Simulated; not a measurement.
Relaxed sheet of Y₂CO₂ (a trial structure of the M2XT2 hcp type), cell area A = 11.448 Å²:

```
CELL_PARAMETERS angstrom
3.63581 0.00000 0.00000
-1.81791 3.14871 0.00000
0.00000 0.00000 34.00000
ATOMIC_POSITIONS crystal
Y 0.33333 0.66667 0.54200
Y 0.66667 0.33333 0.45800
C 0.00000 0.00000 0.50000
O 0.00000 0.00000 0.56313
O 0.00000 0.00000 0.43687
```

These are results of an electronic-structure code, DFT PBE+D3(BJ), scalar-relativistic, plane waves, PAW, not measurements. Plane waves to 420 eV, a k mesh through Γ of 9×9×1 on the computed 5-atom cell and Gaussian smearing (0.02 eV); no spin polarisation. No periodic images along c.

Under biaxial strain, atoms relaxed, stress positive in compression; ΔE is the free energy at this smearing, of which the stress is the derivative:

```
strain (%)  σxx (N/m)  σyy (N/m)  ΔE (meV/cell) thickness (Å)
        -2      5.628      5.628          77.58          4.354
        +2     -4.858     -4.858          72.17          4.247
```

Q: Which in-plane elastic constants follow from the stresses?

A: With εxx = εyy = ε the tension along x is (C11 + C12)ε. The central difference gives C11 + C12 = (5.628 − (-4.858))/0.04 = 262.2 N/m and C22 + C12 = 262.2 N/m. The layer modulus for a change of area, (C11 + C22 + 2C12)/4, is 131.1 N/m.

Q: Do the energies agree?

A: The second difference [ΔE(−ε) + ΔE(+ε)]/(A·ε²) = (77.58 + 72.17) meV/(11.448 Å² × 0.0004) × 16.02 N/m per eV/Å² = 523.9 N/m should equal C11 + C22 + 2C12 = 524.3 N/m; they differ by 0.1 %, so the two routes agree. The stress in compression and in tension differ in size because of the third-order constants.

Q: The unstrained thickness between the outer atoms is 4.293 Å. How does it respond?

A: d ln t/dε = (4.247 − 4.354)/(4.293 × 0.04) = -0.62: the sheet thins as it is stretched, as its bonds turn towards the plane.

Q: The gap on the k mesh is 1.573 eV at −2 %, 1.689 eV unstrained and 1.750 eV at +2 %. What is its slope?

A: On the stretched side 30 meV a percent, on the compressed side 58 meV a percent. The slopes differ, though both band edges stay at the same k points of the mesh: the gap curves with strain, or bands of different character cross there.

The sheet resists a change of area more strongly in compression than in tension, as expected when short-range repulsion rises faster than bonding weakens. The widening of the gap from 1.573 to 1.750 eV with stretching probably has its origin in the electron count. Trivalent yttrium supplies too few electrons to close the shells of both carbide and oxide, so a gap requires an anion p-derived band to be pushed up and left empty. Here O lies directly above and below C, and the antibonding combination of their out-of-plane p orbitals is the natural candidate. Stretching thins the sheet and brings O closer to C, which should raise that band and open the gap, whereas compression does the reverse. This suggests a gap governed by O–C–O interaction as much as by Y–O ionicity, though only the orbital character of the band edges could confirm it. Equal biaxial strain leaves C11 − C12 undetermined, so neither the in-plane shear stiffness nor full elastic stability follows.

Wall time of the runs with 5 atoms in the input, where recorded: PBE+D3(BJ) cell relaxation, 16 s; PBE+D3(BJ) relaxation (5 runs), 30 to 34 s each. They ran on one thread (processor not recorded). The times give a sense of scale, and aren't a controlled comparison. The program was a development build.
